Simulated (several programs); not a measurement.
# Many methods on one cell: LiCl (honeycomb monolayer)

A free-standing honeycomb monolayer of LiCl, relaxed with r2SCAN in the unnamed code, was computed with several methods. In-plane lattice: a = 3.947 Å, b = 3.947 Å, γ = 120.0°; thickness between the outer nuclei 0.00 Å. Li has 3 Cl at 2.28 Å; Cl has 3 Li at 2.28 Å. The cell comes from a prototype generator: it can be a known phase or a hypothetical one. Spin polarisation is off.

```
CELL_PARAMETERS angstrom
3.94739 0.00000 0.00000
-1.97370 3.41854 0.00000
0.00000 0.00000 24.60000
ATOMIC_POSITIONS crystal
Li 0.33333 0.66667 0.33333
Cl 0.66667 0.33333 0.33333
```
Two periodic directions, a and b.

Gaps and times are for a single point on this cell. Times are rough, from shared hosts (AMD EPYC 7R13 Processor; Arm Neoverse V1; NVIDIA H100 80GB HBM3). PM6 (MOPAC), PM7 (MOPAC), GFN1-xTB (tblite), GFN2-xTB (tblite) treat a cluster of cells at its zone centre, which samples few k points: where these miss a band edge, the gap comes out too large for that reason alone. Gaps from k meshes are read at a limited set of points (mesh, symmetry points, PBE's band edges), so each method's own least gap may be somewhat smaller. Force fields have no electrons; where one was fitted to this phase, its volume and modulus reflect the fit. xTB and the PM methods were fitted mostly to molecules, and can miss a solid's gap by electronvolts. Minimal bases can be far off for gaps. Times of the plane-wave ladder aren't listed, since it ran on unlike processors and cards. d marks a direct gap, i an indirect one (no mark: not told apart), a dash a value that wasn't computed or didn't pass its checks.

```csv
method,kind,gap (eV),atoms computed,processor time
ffield.eim (LAMMPS),force field,–,2,–
PM7 (MOPAC),semi-empirical,11.37,cluster,–
PM6 (MOPAC),semi-empirical,13.11,cluster,–
GFN1-xTB (tblite),tight binding,4.41,cluster,–
GFN2-xTB (tblite),tight binding,6.42,cluster,–
light PBE (260 eV and a coarse mesh),light plane-wave,5.95 i,2,2.3 s
PBE/single zeta (GPAW),small basis,4.96 i,2,–
LDA,semilocal,5.89 i,2,–
PBE,semilocal,5.96 i,2,–
r2SCANh,hybrid,7.44 i,2,–
LC-ωPBE,hybrid,11.73 i,2,–
r2SCAN,semilocal,6.80 i,2,–
PBE0,hybrid,7.90 i,2,–
HSE06,hybrid,7.19 i,2,–
```

Against HSE06 (7.19 eV) and with closed or daggered gaps left aside, the nearest gap at the points sampled is that of r2SCANh (+0.25 eV) and the farthest that of PM6 (MOPAC) (+5.92 eV). HSE06 is only a yardstick of convenience: for gaps this wide it usually falls short of measured ones, so a larger value can be the better one.

Runs without a result: GLLB-SC (GPAW) (single point).
